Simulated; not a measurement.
Theory: DFT PBE, scalar-relativistic, plane waves, PAW. Settings: cutoff 420 eV, Γ-centred meshes spaced at most about 0.3 Å⁻¹, and about 0.25 Å⁻¹ or finer for metals (2π included), Gaussian smearing. No spin polarisation in the final relaxations.

Temperature and zero-point effects are left out. All come from trial cells, and lower structures may exist.

Task: These unrelaxed guesses for Cu3Sn2 are each relaxed within their symmetry. Order them by the energy at which they end, lowest first.
A.

Space group R-3m:H (No. 166). a = 2.990 Å, b = 2.990 Å, c = 36.615 Å, α = 90.00°, β = 90.00°, γ = 120.00°
```
atom  site  symmetry       x       y       z
  Cu    6c        3m  0.3333  0.6667  0.9667
  Cu    3b       -3m  0.6667  0.3333  0.8333
  Sn    6c        3m  0.0000  0.0000  0.9000
```

B.

Space group C2/m (No. 12). a = 4.310 Å, b = 4.070 Å, c = 10.930 Å, α = 90.00°, β = 99.76°, γ = 90.00°
```
atom  site  symmetry       x       y       z
  Cu    4i         m  0.3000  0.5000  0.6000
  Cu    2a       2/m  0.0000  0.0000  0.0000
  Sn    4i         m  0.1000  0.5000  0.2000
```

Result: B (ends in C2/m, 0 meV/atom), A (ends in R-3m, tetradymite type, 68 meV/atom). Even the lowest end lies +0.16 eV/atom against the elements.

Cells relaxed within their symmetry can be saddle points. Some types were kept out of the candidates beforehand, so the set may lack a known form.

Timing: of two of the runs behind this (PBE cell relaxation; inputs of 5 atoms), the shorter took 2.8 min of wall time and the longer 7 min, on one thread of Intel Xeon 6975P-C (Granite Rapids). Launch command: `dft run input.yaml --threads 1 --pin off --max-ram 2560MiB --backend cpu --events-out ev --progress --plain --runs-dir out`. The hosts were shared with other jobs. The program was a development build.
